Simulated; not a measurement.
# PtS under changes of volume

One of the cells (18.982 Å³/atom); the others are scaled copies at fixed shape and fractional positions:

```
Pt S
1.0
     0.00000    2.66755    2.66755
     2.66755    0.00000    2.66755
     2.66755    2.66755    0.00000
Pt S
1 1
Direct
  0.50000 0.50000 0.50000
  0.00000 0.00000 0.00000
```

The cell comes from a database or a generator and needn't be the stable form of this composition.

- Program: an electronic-structure code
- Functional: PBE
- Potentials or basis: built-in PAW
- Cutoff: 420 eV (not typed: the program's choice for these potentials)
- k mesh: 9 × 9 × 9
- Occupations: fermi-dirac, width 0.05 eV
- Spin: no spin polarisation

```tsv
volume (Å³/atom)	energy over the lowest point (meV/atom)	pressure (GPa)
17.843	0.00	-11.7
18.223	29.93	-13.4
18.602	63.61	-14.9
18.982	100.50	-16.1
19.361	140.12	-17.2
19.741	?	?
20.121	225.95	-18.9
```

Problem. What does the run at 19.741 Å³/atom give?

Solution. Energy over the lowest point 182.06 meV/atom; pressure -18.1 GPa.

Worked out: A Birch-Murnaghan fit of order 3 (a polynomial in V^(-2/3)) to the other rows has no minimum within the range. It gives 182.07 meV/atom at 19.741 Å³/atom, against the run's 182.06, and -dE/dV = -18.1 GPa, against -18.1.

Energies are extrapolated to zero smearing.

Timing: 7 timed runs behind this (PBE single point; inputs of 2 atoms) took 0.86 to 1.2 s of wall time each (median 1.1 s), on one thread of Intel Xeon at 2.3 GHz. Launch command: `dft run input.yaml --threads 1 --pin off --max-ram 3584MiB --backend cpu --events-out ev --progress --plain --runs-dir out`. The hosts were shared, and the program was a development build.
